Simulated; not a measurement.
Structures of Hf$_{3}$Cu: which is lowest?

Plane-wave DFT with scalar-relativistic PAW potentials, cutoff 420 eV, Γ-centred meshes chosen by cell and gap, Gaussian smearing with energies taken to zero width. Every cell was relaxed (cell and atoms) in a run of its own, within the symmetry of its start. Functional: PBE.

Relaxed structures (starts from databases or built by putting these elements on another compound's sites):
A. P6_3/mmc, 8 atoms in the computed cell, a = 4.684 Å, c = 8.493 Å; sites (symmetry × multiplicity) Hf -6m2 × 2 + 3m. × 4, Cu -6m2 × 2; start: built
B. Fm-3m, 4 atoms in the computed cell, a = 6.767 Å; sites (symmetry × multiplicity) Hf -43m × 8 + m-3m × 4, Cu m-3m × 4; start: built
C. Pm-3m, 4 atoms in the computed cell, a = 4.280 Å; sites (symmetry × multiplicity) Hf 4/mm.m × 3, Cu m-3m × 1; start: built

Q: Rank them by energy. Could pressure change the order?

A:
| structure | group | E − E(lowest) (meV/atom) | V (Å³/atom) | gap on mesh (eV) |
| --- | --- | --- | --- | --- |
| C | Pm-3m | 0.0 | 19.59 | 0.00 |
| B | Fm-3m | 106 | 19.36 | 0.00 |
| A | P6_3/mmc | 113 | 20.17 | 0.00 |

C is lowest, 106 meV/atom under B. The two lowest differ in volume by under 3 %, too little for a first-order estimate of what pressure does to that pair (other pairs aren't weighed here); with rigid cells even 3 % in favour of the higher one would need about 29 GPa. Other structures may lie lower than all of these, and vibrations aren't counted.

Spin-orbit coupling is left out, which matters for the bands of heavy elements.

Time and hardware: 3 timed runs behind this (PBE cell relaxation; inputs of 4 to 8 atoms) took 48 s to 8 min of wall time each, on one thread of Arm Neoverse V2. Launch command: `dft run input.yaml --threads 1 --pin off --max-ram 2560MiB --backend cpu --events-out ev --progress --plain --runs-dir out`. The hosts were shared, and the program was a development build.
